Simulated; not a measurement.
These are results of an electronic-structure code, DFT PBE, scalar-relativistic, plane waves, PAW, not measurements. All cells share a 420 eV cutoff and Γ-centred k meshes spaced at most about 0.3 Å⁻¹ (about 0.25 or finer for metals, 2π included). Spin is collinear in cells that carry moments; the others ran without spin or lost their moments.

Each guess is relaxed in cell and atoms at zero pressure, on a coarse mesh first where it starts far from rest and then on a converged one. The steps can't lower the symmetry of the start, but it can rise. Energies are static (0 K, no zero-point motion).

Two unrelaxed guesses for Sr2AlBO6:

Guess 1.

```
Sr Al B O
1.0
     0.00000    3.84180    3.84180
     3.84180    0.00000    3.84180
     3.84180    3.84180    0.00000
Sr Al B O
2 1 1 6
Direct
  0.25000 0.25000 0.25000
  0.75000 0.75000 0.75000
  0.00000 0.00000 0.00000
  0.50000 0.50000 0.50000
  0.74246 0.25754 0.25754
  0.25754 0.74246 0.25754
  0.25754 0.25754 0.74246
  0.25754 0.74246 0.74246
  0.74246 0.25754 0.74246
  0.74246 0.74246 0.25754
```

Guess 2.

```
Sr Al B O
1.0
     4.70522   -2.71656    0.00000
     4.70522    2.71656    0.00000
    -3.13681    0.00000    4.43613
Sr Al B O
2 1 1 6
Direct
  0.75000 0.75000 0.25000
  0.25000 0.25000 0.75000
  0.00000 0.00000 0.00000
  0.50000 0.50000 0.50000
  0.25324 0.25324 0.20754
  0.72391 0.23039 0.72391
  0.76961 0.27609 0.27609
  0.74676 0.74676 0.79246
  0.27609 0.76961 0.27609
  0.23039 0.72391 0.72391
```

**Question.** Do they relax into the same structure? If not, which is lower?

**Answer.** No. Guess 2 ends lower, by 117 meV/atom. Guess 1: Fm-3m at 11.3 Å³/atom → Fm-3m at 10.2 Å³/atom; Guess 2: C2/m at 11.3 Å³/atom → I4/mmm at 11.4 Å³/atom. Counting O atoms around Al, B and Sr (those within 1.25 times the shortest such distance or 1.15 times the sum of covalent radii; a plus sign parts nearer from farther groups), the end of guess 1 has Sr 12, Al 6, B 6 and the end of guess 2 has Sr 4+8, Al 2+4, B 4. End of guess 1. Conventional cell: a = 7.411 Å. Sr has 12 O at 2.62 Å, 4 Al at 3.21 Å and 4 B at 3.21 Å; Al is surrounded by 6 O at 1.95 Å and 8 Sr at 3.21 Å; around B lie 6 O at 1.76 Å; O has 1 B at 1.76 Å, 1 Al at 1.95 Å, 4 O at 2.48 Å and 4 Sr at 2.62 Å. End of guess 2. Conventional cell: a = 5.004 Å, c = 9.113 Å. Around Sr lie 4 O at 2.54 Å, 8 O at 2.90 Å, 4 Al at 3.38 Å and 4 B at 3.38 Å; Al has 2 O at 1.81 Å, 4 O at 2.02 Å and 8 Sr at 3.38 Å; around B lie 4 O at 1.52 Å; O on a site of symmetry 4mm has 1 Al at 1.81 Å and 4 Sr at 2.54 Å; 1 more site not described.

Ends held by symmetry can be saddle points. A magnetic state wasn't ruled out in cells without spin, among them I4/mmm. The magnetic state reached may not be the lowest. Some structure types and database cells were kept out of the candidates from the start, so a known form may be missing.
